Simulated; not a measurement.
Theory: DFT PBE, scalar-relativistic, plane waves, PAW. All cells share a 420 eV cutoff and Γ-centred k meshes spaced about 0.3 Å⁻¹ or finer (0.25 for metals, 2π included). No spin polarisation.

All energies are static (0 K, no zero-point motion).

Two relaxed structures of Si₃B₄:

1.

```yaml
crystal:
  lattice:
    - [4.30176, -1.59990, 0.00000]
    - [4.30176, 1.59990, 0.00000]
    - [-1.23795, 0.00000, 5.44790]
  atoms:
    - { symbol: Si, position: [0.82849, 0.82849, 0.91077] }
    - { symbol: Si, position: [0.17151, 0.17151, 0.08923] }
    - { symbol: Si, position: [0.50000, 0.50000, 0.50000] }
    - { symbol: B, position: [0.56543, 0.56543, 0.89458] }
    - { symbol: B, position: [0.43457, 0.43457, 0.10542] }
    - { symbol: B, position: [0.22261, 0.22261, 0.45040] }
    - { symbol: B, position: [0.77739, 0.77739, 0.54960] }
```

2.

```yaml
crystal:
  lattice:
    - [1.48759, 0.85886, 8.58803]
    - [-1.48759, 0.85886, 8.58803]
    - [0.00000, -1.71772, 8.58803]
  atoms:
    - { symbol: Si, position: [0.00000, 0.00000, 0.00000] }
    - { symbol: Si, position: [0.43157, 0.43157, 0.43157] }
    - { symbol: Si, position: [0.56843, 0.56843, 0.56843] }
    - { symbol: B, position: [0.16023, 0.16023, 0.16023] }
    - { symbol: B, position: [0.83977, 0.83977, 0.83977] }
    - { symbol: B, position: [0.28219, 0.28219, 0.28219] }
    - { symbol: B, position: [0.71781, 0.71781, 0.71781] }
```

**Question.** Which form is favoured at zero pressure, and by what margin per atom?

**Answer.** Cell 1 is lower, by 85 meV/atom. Cell 1 has space group C2/m (No. 12), 10.7 Å³/atom and no gap on its mesh; cell 2 has space group R-3m (No. 166), 9.4 Å³/atom and no gap. Counting B atoms around Si (those within 1.25 times the shortest such distance or 1.15 times the sum of covalent radii, 1.27 where that leaves under three; a plus sign parts nearer from farther groups; a slash parts the counts of unlike sites), cell 1 has Si 3+1/4+4 and cell 2 has Si 6/3+3+3. Cell 1 holds Si–Si chains (shortest 2.44 Å) and B–B chains (shortest 1.72 Å); cell 2 holds B–B nets (shortest 1.75 Å). The lower one is the more open, so pressure narrows the difference. Even the lower one lies +0.42 eV/atom against the reference forms of the elements (uncorrected), so neither is stable at this level. In cell 1, Si on a site of symmetry m is surrounded by 3 B at 1.97–2.03 Å, 1 B at 2.24 Å and 2 Si at 2.44 Å; Si on a site of symmetry 2/m is surrounded by 2 B at 2.15 Å, 2 B at 2.34 Å and 4 B at 2.56 Å; B on its first site is surrounded by 1 B at 1.80 Å and 4 Si at 2.03–2.24 Å; 1 more site not described. In cell 2, Si on a site of symmetry -3m has 6 B at 2.16 Å; Si on a site of symmetry 3m is surrounded by 3 B at 2.10 Å, 3 B at 2.35 Å and 3 B at 2.58 Å; B on its first site has 3 B at 1.75 Å, 3 Si at 2.35 Å and 3 Si at 2.58 Å; 1 more site not described. Both come from trial cells of a structure search, whose lowest cell (P6_3/m, 12.9 Å³/atom) lies 113 meV/atom below the lower of the two.

Cells relaxed within their symmetry can be saddle points. Some structure types and database cells were kept out of the candidates from the start, so a known form may be missing.

Cost: 3 of the runs behind this (PBE cell relaxation; inputs of 7 to 14 atoms) needed 75 to 99 s of wall time each, on one thread of Intel Xeon Platinum 8488C (Sapphire Rapids). Launch command: `dft run input.yaml --threads 1 --pin off --max-ram 2560MiB --backend cpu --events-out ev --progress --plain --runs-dir out`. The hosts were shared, so the times are rough. The program was a development build.
